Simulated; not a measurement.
LuH2 (fluorite structure)

Level of theory: DFT, r²SCAN, scalar-relativistic, no spin polarisation; plane waves to 500 eV with PAW datasets, 12×12×12 k-mesh, Gaussian smearing of 0.05 eV. The datasets are the program's generated set soft_2.

```
Lu H
1.0
     0.00000    2.49626    2.49626
     2.49626    0.00000    2.49626
     2.49626    2.49626    0.00000
Lu H
1 2
Direct
  0.00000 0.00000 0.00000
  0.25000 0.25000 0.25000
  0.75000 0.75000 0.75000
```

The start was a prototype's sites filled with these elements; the Crystallography Open Database holds the compound in this structure.

The cell has space group Fm-3m (read at 0.01 Å). In it the stress is 0.00, 0.00, 0.00, 0.00, 0.00, 0.00 GPa and the largest force component 0.000 eV/Å. Each change below starts from this cell, without further relaxation. Stress is in GPa, positive in compression, in the order xx, yy, zz, yz, xz, xy; energies are counted from the cell above and are free energies with the smearing's entropy, which match forces and stress in a metal.

Task: One atom was moved along a Cartesian axis, and these forces appeared. Which atom, and about how far?
| atom | Fx (eV/Å) | Fy | Fz |
| --- | --- | --- | --- |
| Lu1 | -0.140 | 0.000 | 0.000 |
| H2 | 0.070 | 0.000 | 0.000 |
| H3 | 0.070 | 0.000 | 0.000 |

Result: Atom 1 (Lu) is moved by 0.02 Å along x; the energy changes by 1.4 meV per cell.

Task: What stress follows from an engineering strain of -2 % in zz, atoms carried along?

Result: 1.41, 1.41, 3.28, 0.00, 0.00, 0.00 GPa; the energy changes by 6.2 meV per cell.
The change of the stress over the strain gives a clamped-atom stiffness of about 164 GPa for this component, a secant value that lies under the elastic constant in tension and over it in compression, by several per cent for each per cent of strain.
In a harmonic crystal the energy would rise by V(½Cε² − σ₀ε), with σ₀ the stress of the unstrained cell, = 6.4 meV, which matches.

Task: All atoms and the cell are disturbed at random:
```
CELL_PARAMETERS angstrom
-0.03780 2.54841 2.51918
2.51011 -0.01303 2.49441
2.50422 2.51775 -0.00714
ATOMIC_POSITIONS crystal
Lu 0.04678 0.98652 0.01839
H 0.20800 0.29351 0.20827
H 0.74522 0.71997 0.77335
```
Give the energy change, the stress and the forces.

Result: 364.1 meV per cell; stress 1.15, -1.54, 1.17, 1.87, 5.45, 0.87 GPa.
| atom | Fx (eV/Å) | Fy | Fz |
| --- | --- | --- | --- |
| Lu1 | -0.394 | -1.534 | -0.926 |
| H2 | 0.406 | 1.454 | 0.364 |
| H3 | -0.011 | 0.080 | 0.562 |

These numbers lack spin–orbit coupling. The cell is a metal with an odd number of electrons, and spin polarisation wasn't tried.

The responses to small distortions describe a stiff metallic hydride at a local minimum for the distortions tried. When Lu is displaced, the two hydrogens share the opposing force equally because inversion through the metal site exchanges them. This probes the restoring force of the infrared-active zone-centre mode, whose longitudinal–transverse splitting is screened out by the conduction electrons. Axial compression also raises the lateral stress, but by less than half as much as the axial stress, so the lattice resists a volume-conserving tetragonal distortion. Symmetry forbids internal displacements under this strain, so relaxing the atoms would not soften the clamped-atom stiffness to first order; shear, by contrast, can shift the hydrogen sublattices against each other.

The stiffness probably reflects hydridic Lu–H attraction with some Lu 5d–H 1s mixing, balanced by short-range repulsion. In the usual picture, two of lutetium's three valence electrons fill hydrogen-derived bands and the third occupies a 5d-derived conduction band, while the 4f shell stays full. Dynamical stability away from the zone centre remains untested.

Timing: 4 timed runs behind this (r2SCAN single point; inputs of 3 atoms) needed 3.1 to 28 s of wall time each, on 4 threads of Arm Neoverse V2. Launch command: `dft run input.yaml --threads 4 --pin off --max-ram 7168MiB --backend cpu --events-out ev --progress --plain --runs-dir out`. The hosts were shared with other jobs. The program was a development build.
